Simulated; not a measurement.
**CuO under changes of volume**

One of the cells (9.643 Å³/atom); the others are scaled copies at fixed shape and fractional positions:

```
CELL_PARAMETERS angstrom
2.83633 0.00000 0.00000
-1.41816 2.45633 0.00000
0.00000 0.00000 2.76811
ATOMIC_POSITIONS crystal
Cu 0.00000 0.00000 0.00000
O 0.66667 0.33333 0.50000
```

Measurements of this composition are mostly on another form, of space group No. 15.

- Program: an electronic-structure code
- Functional: PBE
- Potentials or basis: all-electron LAPW, scalar-relativistic
- Cutoff: 387 eV (chosen from the basis error)
- Basis error allowed: 0.0005 eV/atom
- k mesh: 11 × 11 × 10
- Occupations: fermi-dirac, width 0.05 eV
- Spin: no spin polarisation

```csv
volume (Å³/atom),energy over the lowest point (meV/atom),pressure (GPa)
9.064,18.21,11.5
9.257,7.25,7.0
9.450,1.36,3.0
9.643,0.00,-0.5
9.836,2.67,-3.7
10.028,8.93,-6.5
10.221,?,?
```

Q: What does the run at 10.221 Å³/atom give?

A: Energy over the lowest point 18.39 meV/atom; pressure -9.0 GPa.

Worked out: A Birch-Murnaghan fit of order 3 (a polynomial in V^(-2/3)) to the other rows has its minimum at 9.61 Å³/atom with B0 = V·E''(V) = 170 GPa and B' = 4.6 at fixed shape and positions, which overstates the stiffness. It gives 18.44 meV/atom at 10.221 Å³/atom, against the run's 18.39, and -dE/dV = -9.1 GPa, against -9.0.

Energies are extrapolated to zero smearing.

Caveats: an odd number of electrons without spin polarisation forces a metal; a magnetic or distorted state may lie lower; the run has no spin polarisation.

Time and hardware: 7 timed runs behind this (PBE single point; inputs of 2 atoms) took 29 to 47 s of wall time each (median 34 s), on one thread of AMD EPYC 7R43 (Zen 3). Launch command: `dft run input.yaml --threads 1 --pin off --max-ram 3072MiB --backend cpu --events-out ev --progress --plain --runs-dir out`. The hosts were shared, so the times are rough. The program was a development build.
